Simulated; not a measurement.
## Two states of CrAuS2

```xyz
4
Lattice="1.6921 2.9250 0.0029 -1.6905 2.9241 0.0021 -1.6896 0.9803 6.9457" Properties=species:S:1:pos:R:3 pbc="T T T"
Au   -0.1565    3.6729    3.5338
Cr   -1.6918    2.9880    6.8918
S     0.0103    3.9604    5.6252
S    -0.0449    3.9614    1.3907
```

Level: r2SCAN; 500 eV; 6×6×3 (shifted by 0.5, 0, 0.5 steps) mesh; fermi-dirac occupations (width 0.1 eV); the program, fixed geometry.

State A: Cr2 up (collinear spin). State B: no moments (no spin polarisation).

Q: Which state is lower, and how do they differ?

A: State A is lower by 432.8 meV an atom at zero smearing; in free energy at this smearing B lies +411.6 meV an atom from A.

```csv
state,free energy (meV/atom),largest moment in a small sphere (μB),net moment (μB/cell),gap on mesh (eV),pressure (GPa),largest force (eV/Å)
A,0.0,2.65,3.00,0.71,14.4,3.34
B,411.6,0.00,0.00,metal,5.8,3.47
```

Origin: a strained cell with displaced atoms, so it need not be a known compound. Caveats: an odd or shifted mesh can miss the band edges, so this level's true gap may be smaller; no spin-orbit coupling, which can shift this gap by tenths of an eV; atoms or cell far from equilibrium; odd electron count without spin polarisation, so a magnetic state may lie lower; the k mesh is coarse if the cell is a metal.

Of two timed runs behind this (inputs of 4 atoms), the shorter took 69 s of wall time and the longer 1.9 min, on one thread (processor not recorded). The program was a development build.
